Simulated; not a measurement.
**Structure search for Ho2O**

Computed with DFT PBE, scalar-relativistic, plane waves, PAW, and for the lanthanide a 4f-in-core norm-conserving potential. All cells share a 690 eV cutoff and Γ-centred k meshes spaced at most about 0.3 Å⁻¹ (about 0.25 or finer for metals, 2π included). No spin polarisation.

Formation energies are uncorrected and refer to the elements' standard structures at the same level (O₂ as a molecule).

These are static total energies at zero pressure. Larger cells and other orderings weren't all tried, so the list isn't exhaustive. The k mesh leaves some 4 meV/atom of noise in the energy of each metallic cell. Kohn–Sham gaps at this level usually fall short of measured ones.

Invented guesses were relaxed alike, and ends that match in structure were merged. ΔE counts from the first row. Coordination counts O atoms around Ho (those within 1.25 times the shortest such distance or 1.15 times the sum of covalent radii, 1.27 where that leaves under three; a slash parts the counts of unlike sites). The ends were matched against large subsets of the Crystallography Open Database and the Materials Project, so a missing match doesn't prove that a structure is unreported.

| # | reached from | type and space group | atoms | Å³/atom | coordination | ΔE (meV/atom) | gap on mesh (eV) | in databases |
| --- | --- | --- | --- | --- | --- | --- | --- | --- |
| 1 | random cell | P4_2/nmc (No. 137) | 6 | 24.0 | Ho 2 | 0 | 0.00 | no match |
| 2 | random cell | P6_3mc (No. 186) | 6 | 23.2 | Ho 1/3 | 35 | 0.11 | no match |
| 3 | MgCd2 type (C2/c), changed on relaxing | anti-anatase, I4_1/amd (No. 141) | 6 | 19.5 | Ho 3 | 41 | 0.00 | no match |
| 4 | random cell | P6_3/mmc (No. 194) | 6 | 22.5 | Ho 2/3 | 76 | 0.00 | no match |
| 5 | random cell | P4/mmm (No. 123) | 3 | 19.0 | Ho 2/4 | 95 | 0.00 | no match |
| 6 | random cell | anti-rutile, P4_2/mnm (No. 136) | 6 | 19.4 | Ho 3 | 103 | 0.00 | no match |

The lowest: Space group P4_2/nmc (No. 137), tetragonal, a = 3.710 Å, c = 10.446 Å. Around Ho lie 2 O at 2.21 Å and 12 Ho at 3.55–3.86 Å; around O lie 4 Ho at 2.21 Å. Its energy over the elements is −1.92 eV/atom. A negative formation energy is needed for stability but isn't enough: competing phases decide. An observed structure of this formula, if there is one, may be missing.

```cif
data_structure
_symmetry_space_group_name_H-M 'P4_2/nmc:1'
_symmetry_Int_Tables_number 137
_cell_length_a 3.7098
_cell_length_b 3.7098
_cell_length_c 10.4457
_cell_angle_alpha 90.000
_cell_angle_beta 90.000
_cell_angle_gamma 90.000
_cell_volume 143.76
loop_
_atom_site_label
_atom_site_type_symbol
_atom_site_symmetry_multiplicity
_atom_site_Wyckoff_symbol
_atom_site_fract_x
_atom_site_fract_y
_atom_site_fract_z
_atom_site_occupancy
Ho1 Ho 4 d 0.50000 0.00000 0.11424 1
O1 O 2 b 0.00000 0.00000 0.50000 1
```

The second: Space group P6_3mc (No. 186), hexagonal, a = 3.639 Å, c = 12.133 Å. Ho on its first site has 1 O at 2.24 Å and 12 Ho at 3.62–3.76 Å; around Ho on its second site lie 3 O at 2.22 Å and 12 Ho at 3.62–3.76 Å; O has 4 Ho at 2.22–2.24 Å. Counting O atoms around Ho, the first has Ho 2 and the second has Ho 1/3. Cells relaxed within their symmetry can be saddle points.

```cif
data_structure
_symmetry_space_group_name_H-M 'P6_3mc'
_symmetry_Int_Tables_number 186
_cell_length_a 3.6386
_cell_length_b 3.6386
_cell_length_c 12.1326
_cell_angle_alpha 90.000
_cell_angle_beta 90.000
_cell_angle_gamma 120.000
_cell_volume 139.11
loop_
_atom_site_label
_atom_site_type_symbol
_atom_site_symmetry_multiplicity
_atom_site_Wyckoff_symbol
_atom_site_fract_x
_atom_site_fract_y
_atom_site_fract_z
_atom_site_occupancy
Ho1 Ho 2 a 0.00000 0.00000 0.44426 1
Ho2 Ho 2 b 0.33333 0.66667 0.68747 1
O1 O 2 a 0.00000 0.00000 0.12853 1
```

Some types were kept out of the candidates beforehand, so the set may lack a known form.

The lanthanide is trivalent by construction, without f bands, f moments or other valences. The reference runs of the other elements, and any phases without the lanthanide, used 420 eV, which shifts energies against them by under 10 meV/atom. The lanthanide's reference is the lowest of its hcp, dhcp and fcc cells.
